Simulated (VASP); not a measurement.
# TiC3 (F-43m) in VASP: further runs, part 2 of 2

VASP 6.6.1. Earlier steps stand in the parts before.

**3. Relaxation of cell and atoms, PBE**

This run uses another cell than the first one, of 11.25 Å³/atom, 0.694 times its volume.

File INCAR:

```
PREC     = Normal         # precision mode
ENCUT    = 520            # plane-wave cutoff, eV
EDIFF    = 1E-4           # SCF threshold, eV
ISMEAR   = 0              # smearing method
SIGMA    = 0.15           # smearing width, eV
LREAL    = F              # projectors in reciprocal space
LASPH    = T              # aspherical terms in the spheres
NELM     = 60             # most SCF steps
ALGO     = Fast           # electronic algorithm
ISIF     = 3              # what is computed and relaxed
LWAVE    = F              # write WAVECAR
LCHARG   = F              # write CHGCAR
GGA      = PE             # functional
IBRION   = 2              # ionic algorithm
NSW      = 24             # ionic steps
EDIFFG   = -0.08          # ionic threshold
```

File KPOINTS:

```
Automatic mesh
0
Gamma
  4 4 4
```

File POSCAR:

```
TiC3
1.0
    4.7749821700      0.0000000000      0.0000000000
   -2.3874910900      4.1352558700      0.0000000000
    0.0000000000      0.0000000000      4.5579375300
Ti C
2 6
Direct
    0.3333333300      0.6666666700      0.0000000000
    0.6666666700      0.3333333300      0.0000000000
    0.6666699900      0.0000000000      0.5000000000
    0.6666699900      0.6666699900      0.5000000000
    0.0000000000      0.3333300100      0.5000000000
    0.3333300100      0.3333300100      0.5000000000
    0.3333300100      0.0000000000      0.5000000000
    0.0000000000      0.6666699900      0.5000000000
```

Potentials or basis: VASP PAW PBE potentials, release 64 (Ti_sv, C).

Started as:

```sh
$ cat potpaw_PBE.64/Ti_sv/POTCAR potpaw_PBE.64/C/POTCAR > POTCAR
$ mpirun -np 1 vasp_std > vasp.out
```

OUTCAR:

```text
PREC = Normal
   ENCUT = 520
   EDIFF = 1E-4
   ISMEAR = 0
   LREAL = F
   LASPH = T
   NELM = 60
   ISIF = 3
   GGA = PE
   IBRION = 2
   NSW = 24
   EDIFFG = -0.08

 ion  position               nearest neighbor table
   1  0.333  0.667  0.000-   2 2.76   2 2.76   2 2.76
   2  0.667  0.333  0.000-   1 2.76   1 2.76   1 2.76
   3  0.667  0.000  0.500-   5 1.59   4 1.59   7 1.59
   4  0.667  0.667  0.500-   8 1.59   3 1.59   6 1.59
   5  0.000  0.333  0.500-   6 1.59   3 1.59   8 1.59
   6  0.333  0.333  0.500-   5 1.59   7 1.59   4 1.59
   7  0.333  0.000  0.500-   8 1.59   6 1.59   3 1.59
   8  0.000  0.667  0.500-   4 1.59   7 1.59   5 1.59

  LATTYP: Found a hexagonal cell.
 ALAT       =     4.7749821700
 C/A-ratio  =     0.9545454554

  Lattice vectors:

 A1 = (   4.7749821700,   0.0000000000,   0.0000000000)
[... 691 lines left out ...]
     28      10.9092      0.00000
     29      12.3463      0.00000

[... ionic steps 4 to 12 ...]

--------------------------------------- Ionic step       13  -------------------------------------------

 number of electron      47.9999998 magnetization

------------------------ aborting loop because EDIFF is reached ----------------------------------------
[... 79 lines left out ...]
--------------------------------------- Ionic step       15  -------------------------------------------

 number of electron      48.0000001 magnetization

 Free energy of the ion-electron system (eV)
  ---------------------------------------------------
  ext. energy  EPLUGINS =         0.00000000
  ---------------------------------------------------
  free energy    TOTEN  =       -68.38606684 eV

  energy without entropy =      -68.33418875  energy(sigma->0) =      -68.36012780

 E-fermi :  11.2081     XC(G=0): -12.5305

 val. band max:       11.1801666784   @ k =   0.2500   0.2500   0.2500
 cond. band min:      11.2442897868   @ k =   0.5000   0.0000   0.5000
 fundamental gap:      0.0641231084
 Fermi energy:        11.2080541751

 k-point     1 :       0.0000    0.0000    0.0000
  band No.  band energies     occupation
      1     -46.0710      2.00000
      2     -45.8396      2.00000
      3     -22.6493      2.00000
      4     -22.6493      2.00000
      5     -22.5745      2.00000
      6     -22.3369      2.00000
[... 408 lines left out ...]
  FREE ENERGIE OF THE ION-ELECTRON SYSTEM (eV)
  ---------------------------------------------------
  free  energy   TOTEN  =       -68.3860668438 eV

  energy  without entropy=      -68.3341887518  energy(sigma->0) =      -68.36012780

 reached required accuracy - stopping structural energy minimisation
```

It took 4.8 min on 1 thread of Intel Xeon Platinum 8488C (Sapphire Rapids), shared host; peak memory 0.17 GiB.

Results:

| Item | Value |
| --- | --- |
| Free energy | -68.3861 eV |
| Relaxed volume | 8.18 Å³/atom |
| Relaxed cell | a = 4.487 Å, b = 4.487 Å, c = 3.751 Å, α = 90.00°, β = 90.00°, γ = 120.00° |
| Space group after relaxing (to 0.05 Å) | P6/mmm (No. 191) |
| Energy gained by relaxing | 442.8 meV/atom |
| Ionic steps | 15 |
| Pressure after relaxing | 0.2 GPa |
| Largest force after relaxing | 0.036 eV/Å |
| Band gap on the k mesh | none (metal or under the smearing width) |

Forces on the atoms (eV/Å):
```
Ti   0.000  0.000  0.000
Ti   0.000  0.000  0.000
C   -0.036  0.000  0.000
C   -0.018 -0.031  0.000
C   -0.018  0.031  0.000
C    0.018  0.031  0.000
C    0.036  0.000  0.000
C    0.018 -0.031  0.000
```

The path:
| step | energy change (eV) | largest force (eV/Å) | pressure (GPa) | volume (Å³) |
| --- | --- | --- | --- | --- |
| 1 | 0.0000 | 0.1007 | -39.48 | 90.00 |
| 2 | 1.0051 | 0.2212 | 84.29 | 58.38 |
| 3 | -2.7118 | 0.1195 | -5.61 | 73.45 |
| 4 | -2.7473 | 0.1106 | -3.13 | 72.71 |
| 5 | -2.7471 | 0.1085 | -1.89 | 72.39 |
| 6 | -3.1186 | 0.2569 | -1.06 | 69.71 |
| 7 | -3.2406 | 0.8176 | 14.82 | 61.28 |
| 8 | -3.4859 | 0.7100 | 4.38 | 65.29 |
| 9 | -3.4930 | 0.7521 | 5.18 | 64.67 |
| 10 | -3.2645 | 1.9576 | -5.51 | 66.11 |
| 11 | -3.5404 | 0.1056 | 1.44 | 65.09 |
| 12 | -3.5406 | 0.0879 | 1.63 | 65.07 |
| 13 | -3.5406 | 0.0631 | 1.72 | 65.06 |
| 14 | -3.5381 | 0.1807 | -2.21 | 65.91 |
| 15 | -3.5427 | 0.0357 | 0.17 | 65.40 |

Final structure:
```cif
data_structure
_symmetry_space_group_name_H-M 'P 1'
_symmetry_Int_Tables_number 1
_cell_length_a 4.4867
_cell_length_b 4.4867
_cell_length_c 3.7514
_cell_angle_alpha 90.000
_cell_angle_beta 90.000
_cell_angle_gamma 120.000
_cell_volume 65.40
loop_
_atom_site_label
_atom_site_type_symbol
_atom_site_fract_x
_atom_site_fract_y
_atom_site_fract_z
_atom_site_occupancy
Ti1 Ti 0.33333 0.66667 0.00000 1
Ti2 Ti 0.66667 0.33333 0.00000 1
C1 C 0.66803 0.00000 0.50000 1
C2 C 0.66803 0.66803 0.50000 1
C3 C 0.00000 0.33197 0.50000 1
C4 C 0.33197 0.33197 0.50000 1
C5 C 0.33197 0.00000 0.50000 1
C6 C 0.00000 0.66803 0.50000 1
```

Caveat: the k mesh is coarse (spacing up to 0.38 Å⁻¹), so the values aren't converged; the volume moved by over 15 % at a fixed basis, so the end points are rough; the relaxation stopped at a loose force limit of 0.08 eV/Å, so its end isn't a converged minimum.

**4. Relaxation of cell and atoms, PBE**

This run uses another cell than the first one, of 13.05 Å³/atom, 0.805 times its volume.

INCAR is that of step 3.

KPOINTS is that of step 3.

File POSCAR:

```
TiC3
1.0
   -2.8228368400      2.8228368400      3.2761939300
    2.8228368400     -2.8228368400      3.2761939300
    2.8228368400      2.8228368400     -3.2761939300
Ti C
2 6
Direct
    0.0000000000      0.0000000000      0.0000000000
    0.5000000000      0.5000000000      0.0000000000
    0.6359399900      0.1359399900      0.7718799700
    0.1359399900      0.3640600100      0.5000000000
    0.3640600100      0.8640600200      0.2281200300
    0.8640600200      0.6359399900      0.5000000000
    0.2500000000      0.2500000000      0.0000000000
    0.7500000000      0.7500000000      0.0000000000
```

Potentials or basis: VASP PAW PBE potentials, release 64 (Ti_sv, C).

Started as:

```sh
$ cat potpaw_PBE.64/Ti_sv/POTCAR potpaw_PBE.64/C/POTCAR > POTCAR
$ mpirun -np 1 vasp_std > vasp.out
```

OUTCAR:

```text
PREC = Normal
   ENCUT = 520
   EDIFF = 1E-4
   ISMEAR = 0
   LREAL = F
   LASPH = T
   NELM = 60
   ISIF = 3
   GGA = PE
   IBRION = 2
   NSW = 24
   EDIFFG = -0.08

 ion  position               nearest neighbor table
   1  0.000  0.000  0.000-   7 1.64   8 1.64   5 2.19   4 2.19   6 2.19   3 2.19
   2  0.500  0.500  0.000-   7 1.64   8 1.64   4 2.19   6 2.19   3 2.19   5 2.19
   3  0.636  0.136  0.772-   1 2.19   2 2.19
   4  0.136  0.364  0.500-   2 2.19   1 2.19
   5  0.364  0.864  0.228-   1 2.19   2 2.19
   6  0.864  0.636  0.500-   1 2.19   2 2.19
   7  0.250  0.250  0.000-   1 1.64   2 1.64
   8  0.750  0.750  0.000-   1 1.64   2 1.64

  LATTYP: Found a body centered tetragonal cell.
 ALAT       =     5.6456736800
 C/A-ratio  =     1.1606033631

  Lattice vectors:

 A1 = (  -2.8228368400,   2.8228368400,   3.2761939300)
 A2 = (   2.8228368400,  -2.8228368400,   3.2761939300)
 A3 = (   2.8228368400,   2.8228368400,  -3.2761939300)

Analysis of symmetry for initial positions (statically):
=====================================================================
 Subroutine PRICEL returns:
 Original cell was already a primitive cell.

 Routine SETGRP: Setting up the symmetry group for a
 body centered tetragonal supercell.

 Subroutine GETGRP returns: Found 16 space group operations
 (whereof  8 operations were pure point group operations)
 out of a pool of 16 trial point group operations.

The static configuration has the point symmetry C_4h.
 The point group associated with its full space group is D_4h.

Analysis of symmetry for dynamics (positions and initial velocities):
=====================================================================
 Subroutine PRICEL returns:
 Original cell was already a primitive cell.

 Routine SETGRP: Setting up the symmetry group for a
 body centered tetragonal supercell.

 Subroutine GETGRP returns: Found 16 space group operations
 (whereof  8 operations were pure point group operations)
 out of a pool of 16 trial point group operations.

The dynamic configuration has the point symmetry C_4h.
 The point group associated with its full space group is D_4h.

 Subroutine INISYM returns: Found 16 space group operations
 (whereof  8 operations are pure point group operations),
 and found     1 'primitive' translations

----------------------------------------------------------------------------------------

                                     Primitive cell

  volume of cell :     104.4242

  direct lattice vectors                    reciprocal lattice vectors
    -2.822836840  2.822836840  3.276193930     0.000000000  0.177126780  0.152616118
     2.822836840 -2.822836840  3.276193930     0.177126780  0.000000000  0.152616118
     2.822836840  2.822836840 -3.276193930     0.177126780  0.177126780  0.000000000

  length of vectors
     5.164325931  5.164325931  5.164325931     0.233806706  0.233806706  0.250495095

  position of ions in fractional coordinates (direct lattice)
     0.000000000  0.000000000  0.000000000
     0.500000000  0.500000000  0.000000000
     0.635939990  0.135939990  0.771879970
     0.135939990  0.364060010  0.500000000
     0.364060010  0.864060020  0.228120030
     0.864060020  0.635939990  0.500000000
     0.250000000  0.250000000  0.000000000
[... 52 lines left out ...]
 -0.250000 -0.250000  0.250000      2.000000
  0.500000  0.500000  0.500000      1.000000
   k-points           NKPTS =     13   k-points in BZ     NKDIM =     13   number of bands    NBANDS=     29
   number of dos      NEDOS =    301   number of ions     NIONS =      8
   total plane-waves  NPLWV =  27000
   dimension x,y,z NGX =    30 NGY =   30 NGZ =   30
   dimension x,y,z NGXF=    60 NGYF=   60 NGZF=   60
   ions per type =               2   6
   NGX,Y,Z   is equivalent  to a cutoff of   9.66,  9.66,  9.66 a.u.
   NGXF,Y,Z  is equivalent  to a cutoff of  19.31, 19.31, 19.31 a.u.
 SYSTEM =  unknown system
   PREC   = normal    normal or accurate (medium, high low for compatibility)
   ISTART =      0    job   : 0-new  1-cont  2-samecut
   ICHARG =      2    charge: 1-file 2-atom 10-const
   ISPIN  =      1    spin polarized calculation?
   LNONCOLLINEAR =      F non collinear calculations
   LSORBIT =      F    spin-orbit coupling
   LASPH  =      T    aspherical Exc in radial PAW
   ENCUT  =  520.0 eV  38.22 Ry    6.18 a.u.   9.60  9.60  9.60*2*pi/ulx,y,z
   NELM   =     60;   NELMIN=  2; NELMDL= -5     # of ELM steps
   EDIFF  = 0.1E-03   stopping-criterion for ELM
   LREAL  =      F    real-space projection
   EDIFFG = -.8E-01   stopping-criterion for IOM
   NSW    =     24    number of steps for IOM
   IBRION =      2    ionic relax: 0-MD 1-quasi-New 2-CG
   NFREE  =      1    steps in history (QN), initial steepest desc. (CG)
   ISIF   =      3    stress and relaxation
   ISYM   =      2    0-nonsym 1-usesym 2-fastsym
   POTIM  = 0.5000    time-step for ionic-motion
   TEBEG  =    0.0;   TEEND  =   0.0 temperature during run
   PSTRESS=    0.0 pullay stress
   NELECT =      48.0000    total number of electrons
   NUPDOWN=      -1.0000    fix difference up-down
   EMIN   =  10.00;   EMAX   =-10.00  energy-range for DOS
   EFERMI =   0.00;   METHOD = LEGACY
   ISMEAR =     0;   SIGMA  =   0.15  broadening in eV -4-tet -1-fermi 0-gaus
   EFERMI_NEDOS =   21; number of points for ismear=-14 and -15
   IALGO  =     68    algorithm
   IMIX   =      4    mixing-type and parameters
     AMIX     =   0.40;   BMIX     =  1.00
     AMIX_MAG =   1.60;   BMIX_MAG =  1.00
  volume/ion in A,a.u.               =      13.05        88.09
  Fermi-wavevector in a.u.,A,eV,Ry     =   1.263441  2.387557 21.718740  1.596282
  Thomas-Fermi vector in A             =   2.396797
   LORBIT       =      0    0 simple, 1 ext, 2 COOP (PROOUT), +10 PAW based schemes
   GGA     = PE    functional components
   LHFCALC =     F    Hartree Fock is set to
   AEXX    =    0.0000 exact exchange contribution
   IVDW    =     0    specifies the selected vdW correction
   LEPSILON=     F    determine dielectric tensor
   LRPA    =     F    only Hartree local field effects (RPA)
 conjugate gradient relaxation of ions
 non-spin polarized calculation
 RMM-DIIS sequential band-by-band and
 Gauss-broadening in eV      SIGMA  =   0.15
  energy-cutoff  :      520.00
  volume of cell :      104.42
 maximum number of plane-waves:      2853
   NGX = 19   NGY = 19   NGZ = 19

--------------------------------------- Ionic step        1  -------------------------------------------

 number of electron      47.9999974 magnetization

 Free energy of the ion-electron system (eV)
  ---------------------------------------------------
  ext. energy  EPLUGINS =         0.00000000
  ---------------------------------------------------
  free energy    TOTEN  =       -44.48777409 eV

  energy without entropy =      -44.43917949  energy(sigma->0) =      -44.46347679

 E-fermi :   3.2672     XC(G=0): -10.1627

 val. band max:        3.2425461472   @ k =  -0.2500   0.2500   0.2500
 cond. band min:       3.3115790282   @ k =  -0.2500   0.2500   0.2500
 fundamental gap:      0.0690328810
 Fermi energy:         3.2672457733
[... 455 lines left out ...]
--------------------------------------- Ionic step        2  -------------------------------------------

 number of electron      47.9999968 magnetization

------------------------ aborting loop EDIFF was not reached (unconverged)  ----------------------------

  FORCE on cell =-STRESS in cart. coord.  units (eV):
  Direction    XX          YY          ZZ          XY          YZ          ZX
  --------------------------------------------------------------------------------------
  -------------------------------------------------------------------------------------
  Total       -6.6684442     -6.6684442    -18.1649445      0.0000000     -0.0000000      0.0000000
  in kB      -88.2354691    -88.2354691   -240.3547736      0.0000000     -0.0000000      0.0000000
  external PRESSURE =    -138.9419039 kB  Pullay stress =       0.0000000 kB
[... 488 lines left out ...]
  FREE ENERGIE OF THE ION-ELECTRON SYSTEM (eV)
  ---------------------------------------------------
  free  energy   TOTEN  =       -52.8148563527 eV

  energy  without entropy=      -52.7419959569  energy(sigma->0) =      -52.77842615

[... ionic steps 4 to 12 ...]

--------------------------------------- Ionic step       13  -------------------------------------------

 number of electron      48.0000019 magnetization

------------------------ aborting loop because EDIFF is reached ----------------------------------------
[... 79 lines left out ...]
--------------------------------------- Ionic step       15  -------------------------------------------

 number of electron      48.0000022 magnetization

 Free energy of the ion-electron system (eV)
  ---------------------------------------------------
  ext. energy  EPLUGINS =         0.00000000
  ---------------------------------------------------
  free energy    TOTEN  =       -58.75697160 eV

  energy without entropy =      -58.70389600  energy(sigma->0) =      -58.73043380

 E-fermi :   3.0829     XC(G=0):  -9.8841

 val. band max:        3.0407706110   @ k =  -0.2500   0.2500   0.2500
 cond. band min:       3.1067159008   @ k =  -0.2500   0.2500   0.2500
 fundamental gap:      0.0659452898
 Fermi energy:         3.0829293505
[... 449 lines left out ...]
  FREE ENERGIE OF THE ION-ELECTRON SYSTEM (eV)
  ---------------------------------------------------
  free  energy   TOTEN  =       -58.7569715967 eV

  energy  without entropy=      -58.7038959961  energy(sigma->0) =      -58.73043380

 reached required accuracy - stopping structural energy minimisation
```

It took 6 min on 1 thread of Intel Xeon Platinum 8488C (Sapphire Rapids), shared host; peak memory 0.18 GiB.

Results:

| Quantity | Value |
| --- | --- |
| Free energy | -58.7570 eV |
| Relaxed volume | 13.57 Å³/atom |
| Relaxed cell | a = 5.433 Å, b = 5.433 Å, c = 5.433 Å, α = 122.60°, β = 122.60°, γ = 85.55° |
| Space group after relaxing (to 0.05 Å) | I4/mcm (No. 140) |
| Energy gained by relaxing | 1783.6 meV/atom |
| Ionic steps | 15 |
| Pressure after relaxing | 0.0 GPa |
| Largest force after relaxing | 0.053 eV/Å |
| Band gap on the k mesh | none (metal or under the smearing width) |

Forces in eV/Å, atoms in the order of the input:
```
Ti   0.000  0.000  0.000
Ti   0.000  0.000  0.000
C    0.038  0.038  0.000
C   -0.038  0.038  0.000
C   -0.038 -0.038  0.000
C    0.038 -0.038  0.000
C    0.000  0.000  0.000
C    0.000  0.000  0.000
```

Stress tensor (GPa, compression positive):
```
 0.15  0.00  0.00
 0.00  0.15  0.00
 0.00  0.00 -0.17
```

Step by step:
| step | energy change (eV) | largest force (eV/Å) | pressure (GPa) | volume (Å³) |
| --- | --- | --- | --- | --- |
| 1 | 0.0000 | 2.9529 | 17.38 | 104.42 |
| 2 | -8.3156 | 6.2285 | -13.89 | 121.09 |
| 3 | -8.3271 | 5.4590 | -12.58 | 119.00 |
| 4 | -11.3591 | 13.2708 | 16.59 | 106.65 |
| 5 | -10.0160 | 6.4918 | -11.91 | 115.67 |
| 6 | -11.7508 | 6.3668 | -10.02 | 113.00 |
| 7 | -13.1832 | 2.6928 | -3.06 | 109.82 |
| 8 | -13.2038 | 0.1746 | 1.27 | 108.81 |
| 9 | -13.2351 | 1.2719 | -0.83 | 109.27 |
| 10 | -13.8594 | 5.7752 | 7.05 | 107.45 |
| 11 | -13.9636 | 3.5179 | 4.02 | 108.01 |
| 12 | -14.2607 | 0.2885 | -0.27 | 108.57 |
| 13 | -14.2685 | 0.1585 | 0.18 | 108.51 |
| 14 | -14.2685 | 0.2192 | 0.27 | 108.50 |
| 15 | -14.2692 | 0.0532 | 0.05 | 108.55 |

Final structure:
```yaml
crystal:
  lattice:
    - [-2.60872, 2.60872, 3.98772]
    - [2.60872, -2.60872, 3.98772]
    - [2.60872, 2.60872, -3.98772]
  atoms:
    - { symbol: Ti, position: [0.00000, 0.00000, 0.00000] }
    - { symbol: Ti, position: [0.50000, 0.50000, 0.00000] }
    - { symbol: C, position: [0.58653, 0.08653, 0.67306] }
    - { symbol: C, position: [0.08653, 0.41347, 0.50000] }
    - { symbol: C, position: [0.41347, 0.91347, 0.32694] }
    - { symbol: C, position: [0.91347, 0.58653, 0.50000] }
    - { symbol: C, position: [0.25000, 0.25000, 0.00000] }
    - { symbol: C, position: [0.75000, 0.75000, 0.00000] }
```

Levels at points of the mesh, in eV from the Fermi level:
| k point | band 21 | band 22 | band 23 | band 24 | band 25 | band 26 | band 27 | band 28 |
| --- | --- | --- | --- | --- | --- | --- | --- | --- |
| (0.00, 0.00, 0.00) | -2.40 | -2.32 | -2.32 | -0.59 | 0.42 | 1.25 | 1.30 | 1.30 |
| (0.50, 0.00, 0.00) | -1.30 | -1.30 | -0.92 | -0.92 | 0.15 | 0.15 | 1.36 | 1.36 |
| (0.50, 0.50, 0.00) | -2.41 | -0.78 | 0.24 | 0.48 | 0.63 | 0.68 | 1.83 | 1.85 |
| (0.50, 0.50, 0.50) | -1.78 | -1.07 | -1.07 | -0.56 | 0.31 | 0.65 | 0.65 | 0.75 |

Caveat: the k mesh is coarse (spacing up to 0.39 Å⁻¹), so the values aren't converged; the relaxation stopped at a loose force limit of 0.08 eV/Å, so its end isn't a converged minimum.
